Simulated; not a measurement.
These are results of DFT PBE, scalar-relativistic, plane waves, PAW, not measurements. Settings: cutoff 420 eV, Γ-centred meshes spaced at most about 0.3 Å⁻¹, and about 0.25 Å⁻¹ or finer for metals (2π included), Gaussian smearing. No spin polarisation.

Temperature and zero-point effects are left out.

Question: Which of these relaxed structures of HfBi2O2 is the lowest in energy?
A.

```xyz
5
Lattice="-2.7226 2.7226 3.7769 2.7226 -2.7226 3.7769 2.7226 2.7226 -3.7769" Properties=species:S:1:pos:R:3 pbc="T T T"
Hf    0.0000    0.0000    0.0000
Bi    2.7226    0.0000    1.8884
Bi    0.0000    2.7226    1.8884
O     0.0000    0.0000    5.5551
O     0.0000    0.0000    1.9987
```

B.

```xyz
5
Lattice="3.7207 0.0000 0.0000 -1.8604 3.2222 0.0000 0.0000 0.0000 9.7443" Properties=species:S:1:pos:R:3 pbc="T T T"
Hf    0.0000    0.0000    0.0000
Bi    0.0000    0.0000    6.4236
Bi    0.0000    0.0000    3.3207
O     0.0000    2.1482    0.0000
O     1.8604    1.0741    0.0000
```

C.

```xyz
5
Lattice="3.2433 0.0000 0.0000 -1.6216 2.8087 0.0000 0.0000 0.0000 11.5330" Properties=species:S:1:pos:R:3 pbc="T T T"
Hf    0.0000    0.0000    5.7665
Bi    1.6216    0.9362   10.0127
Bi    1.6216    0.9362    1.5203
O     0.0000    1.8725    4.6011
O     0.0000    1.8725    6.9319
```

Answer: C. The next of these, B, lies 0.44 eV/atom higher. Forms: C P-6m2; B P6/mmm; A I4/mmm. Counting O atoms around Bi and Hf (those within 1.25 times the shortest such distance or 1.15 times the sum of covalent radii; the shortest distance is added where it is long for a bond): C has Hf 6, Bi 3 from 3.6 Å; B has Hf 6, Bi 6 from 4.0 Å; A has Hf 2, Bi 4 from 2.7 Å. All come from invented guesses.

No dispersion correction is applied, so the spacing and binding between layers, chains or molecules are poorly described (P-6m2), and this can change margins and order among such cells. These runs have no spin–orbit coupling, which can matter for Bi and Hf. Cells relaxed within their symmetry can be saddle points. Some structure types and database cells were kept out of the candidates from the start, so a known form may be missing.
